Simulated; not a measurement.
**Structure optimisation: antimony, diamond**

Level of theory: DFT, PBE, plane waves (420 eV) with PAW, scalar-relativistic.

k-point mesh 8×8×8, Fermi-Dirac smearing 0.1 eV, no spin polarisation. Cell and atoms relax.

Starting structure:

```xyz
2
Lattice="0.0000 3.3231 3.3231 3.3231 0.0000 3.3231 3.3231 3.3231 0.0000" Properties=species:S:1:pos:R:3 pbc="T T T"
Sb    0.8308    0.8308    0.8308
Sb    5.8154    5.8154    5.8154
```

Task: The pressure at the start is 6.5 GPa. By how much does the volume change?

Result: From 36.70 to 42.82 Å³ per atom, 16.7 %. The final cell has a = 6.997 Å.

Task: How much energy does the relaxation gain?

Result: 110.0 meV per atom.

Path of the relaxation (the plane waves are chosen anew near the end, which can shift the energy a little):

```tsv
step	E − E(final) (meV/atom)	V (Å³/atom)	P (GPa)	max force (eV/Å)
0	109.99	36.697	6.53	0.000
1	1.25	42.329	0.37	0.000
2	0.76	42.726	0.07	0.000
3	0.75	42.819	0.00	0.000
4	0.00	42.819	0.00	0.000
```

The PBE relaxation behind this (2 atoms in its input) took 18 s (wall time) on one thread of Intel Xeon Platinum 8259CL (Skylake/Cascade Lake). The host was shared, and the program was a development build.
